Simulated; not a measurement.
This input for RaCl2 (MoSi2-type structure) was spoiled on purpose:

```yaml
crystal:
  lattice:
    - [-2.1464180606, 2.1464180606, 4.9389924633]
    - [2.1464180606, -2.1464180606, 4.9389924633]
    - [2.1464180606, 2.1464180606, -4.9389924633]
  atoms:
    - { symbol: Ra, position: [0.0, 0.0, 0.0] }
    - { symbol: Cl, position: [0.3415389999, 0.3415389999, 0.0] }
    - { symbol: Cl, position: [0.6584610001, 0.6584610001, 0.0] }
basis:
  ecutwfc: 600
  ecutrho_ratio: 5
kpoints:
  mp_grid: { grid: [8, 8, 8] }
hamiltonian:
  xc: pbe
scf:
  max_iter: 60
output:
  forces: true
  stress: true
```

Launched as:
```sh
dft run input.yaml --threads 2 --pin off --max-ram 3072MiB --backend cpu --events-out ev --progress --plain --runs-dir out
```

What is wrong with it?

No occupation method. Against the sound input: scf.occupations: {"method": "gaussian", "width": 0.05} → null (the cap on iterations is only a precaution).

What the program printed:

```
Error: YAML parse error: `scf.occupations.method` is required: fixed only where the cell keeps a band gap throughout the run, explicit beside scf.occupations.values (under evaluate: without them), else a smearing such as fermi_dirac (scf.occupations.width is optional; its entry in the input reference gives the default)
```

The input was refused before any iteration. Run time: 0.02 s on 2 threads of Arm Neoverse V1, with other jobs on the host, peak memory 0.022 GiB. The run before the change (PBE, 600 eV, 8×8×8 mesh) gave:

| run | P (GPa) | gap on the mesh (eV) | cell moment (μB) | largest force component (eV/Å) |
| --- | --- | --- | --- | --- |
| sound | 0.0 | 3.32 | – | 0.001 |

The cell came from substitution into a structure type; whether the compound takes it is for experiment to say.

Of that run: Kohn–Sham gaps of semilocal functionals lie under measured ones, often by a third or more.
